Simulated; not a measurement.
The elements of this relaxed trial crystal are hidden behind letters.

```
lattice vectors (Å)
   3.8145    0.0000    0.0000
  -1.9073    3.3035    0.0000
   0.0000    0.0000    9.9773
fractional positions
X 0.6667 0.3333 0.6602
X 0.3333 0.6667 0.3398
Z 0.0000 0.0000 0.0000
Q 0.6667 0.3333 0.1766
Q 0.3333 0.6667 0.8234
Q 0.0000 0.0000 0.5000
```

Theory: DFT PBE, scalar-relativistic, plane waves, PAW. Cutoff 420 eV, Γ-centred 12×12×4 mesh (6-atom cell), Gaussian smearing of 0.10 eV, collinear spin.

- Space group: P-3m1 (No. 164)
- Conventional cell: a = 3.815 Å, c = 9.977 Å
- Volume per atom: 20.95 Å³
- Density: 4.68 g/cm³
- Formation energy: −0.59 eV/atom
- Gap on the 12×12×4 mesh of the 6-atom cell: 0 eV (a metal)
- Net moment per atom: 0.50 μB

Energies are uncorrected and count from the elements' standard states at the same level.

Question: X is an s-block element of period 2, Z is a d-block element of period 5 and Q is a p-block element of period 4. Which elements are they?

Answer: X = Li, Z = Ru, Q = Br, so the formula is Li2RuBr3. Density times volume gives a mean mass of 4.68 × 20.95/1.6605 = 59.0 u per atom, and this set has 59.1 u. Li has 6 Br at 2.72–2.74 Å; Ru is surrounded by 6 Br at 2.82 Å; around Br on a site of symmetry 3m lie 3 Li at 2.74 Å and 3 Ru at 2.82 Å; 1 more site not described. Other sets within the hints have nearly the same mass, so mass alone doesn't settle it; this one was computed.

Another magnetic order may lie lower. A structure relaxed within its symmetry needn't be a true minimum. Another cell of the same search, in I4/mmm, lies 23 meV/atom lower, so this cell isn't the stable form at this level.

Run times: 3 of the runs behind this (PBE cell relaxation; inputs of 6 atoms) took 2.5 to 11 min of wall time each, on one thread of Arm Neoverse N1. Launch command: `dft run input.yaml --threads 1 --pin off --max-ram 2560MiB --backend cpu --events-out ev --progress --plain --runs-dir out`. The hosts were shared, so the times are rough. The program was a development build.
